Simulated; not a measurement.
Notes on RbBiF₅

```
CELL_PARAMETERS angstrom
3.88838 2.25936 2.65066
-3.86987 2.23153 2.64707
-0.01484 -4.47328 2.63395
ATOMIC_POSITIONS crystal
Bi 0.99787 0.99554 0.99070
Rb 0.50152 0.49617 0.50191
F 0.10609 0.71938 0.79287
F 0.78930 0.09988 0.71114
F 0.28047 0.21143 0.89544
F 0.90194 0.28669 0.20673
F 0.20399 0.89985 0.28664
```

The numbers come from plane-wave PAW DFT: r2SCAN, collinear spin, 500 eV, 4×4×4 Γ-centred k points, cold occupations (width 0.0402 eV). Nothing was relaxed. The cell carries a charge of +1 e on a uniform background.

The state carries no moments; the state need not be the lowest.

(1) Give the Bader charges.

(2) What is the character of the valence top and the conduction bottom?

(3) Where is the largest force?

(4) Metal or insulator? Give the gap.

(5) What do density and ELF say about some of the short contacts?

Origin: a cell with a point defect, so it need not be a known compound. Caveats: the input typed no starting moments; no spin-orbit coupling, which can shift this gap by tenths of an eV; atoms or cell far from equilibrium; charged cell with a uniform background.

Answers

(1) Bader charges in e: Rb +0.97, Bi +3.09, F -0.68 to -0.59. In the mean Bi gives up most and F takes most.

(2) Within 0.7 eV of the edges, the states project mainly on F p (99 %) below the gap and on F p (47 %), Bi s (32 %) and Bi p (12 %) above it.

(3) The largest is on F3: 4.08 eV/Å, components (2.93, 0.55, -2.78). It makes 167° with the line to a nearest neighbour, Bi1 at 1.85 Å, pointing away from it.

(4) The gap is 3.19 eV, direct at the points sampled. A semilocal functional usually gives too small a gap.

(5) Bi–F at 1.85 Å: least valence density 1.13 e/Å³ and ELF 0.29 there. Rb–F at 2.91 Å: least valence density 0.07 e/Å³ and ELF 0.02 there, a closed-shell (ionic or weak) contact. Both are smooth PAW fields, read partly inside the augmentation spheres.

Time and hardware: the run behind this (7 atoms in its input) took 1.9 min of wall time on one thread (processor not recorded). The program was a development build.
